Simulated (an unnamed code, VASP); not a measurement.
# Co in VASP and in the unnamed code

```
Co
1.0
     0.00000    2.52662    2.52662
     2.52662    0.00000    2.52662
     2.52662    2.52662    0.00000
Co
2
Direct
  0.12500 0.12500 0.12500
  0.87500 0.87500 0.87500
```

Alike in both runs: task single point; functional PBE; k mesh 12 × 12 × 12; occupations fermi-dirac, width 0.1 eV; no spin polarisation.

```csv
,VASP,unnamed code
version,VASP 6.6.1,unnamed code
potentials or method,"VASP PAW PBE potentials, release 64 (Co)","plane waves (420 eV) with PAW, scalar-relativistic"
plane-wave cutoff (eV),520,420
valence electrons in the cell,18,34
```

VASP gave:

* pressure (GPa): -8.8

Question: Which values does the unnamed code return?

Answer: Pressure (GPa): -8.4.

The two sets of potentials don't hold the same shells in valence.

Caveats: the run has no spin polarisation. Spin polarisation is off, so any magnetic state and its effect on volume and gap are missing.

How long it took:

- unnamed code: 3.7 s of wall time on 1 thread of an Intel Xeon Platinum 8259CL (Skylake/Cascade Lake), started by `dft run input.yaml --threads 1 --pin off --max-ram 3584MiB --backend cpu --events-out ev --progress --plain --runs-dir out`.

Each run was timed once on a host shared with other jobs, which can slow it. A run may also have computed things that aren't shown. The unnamed code was a development build.
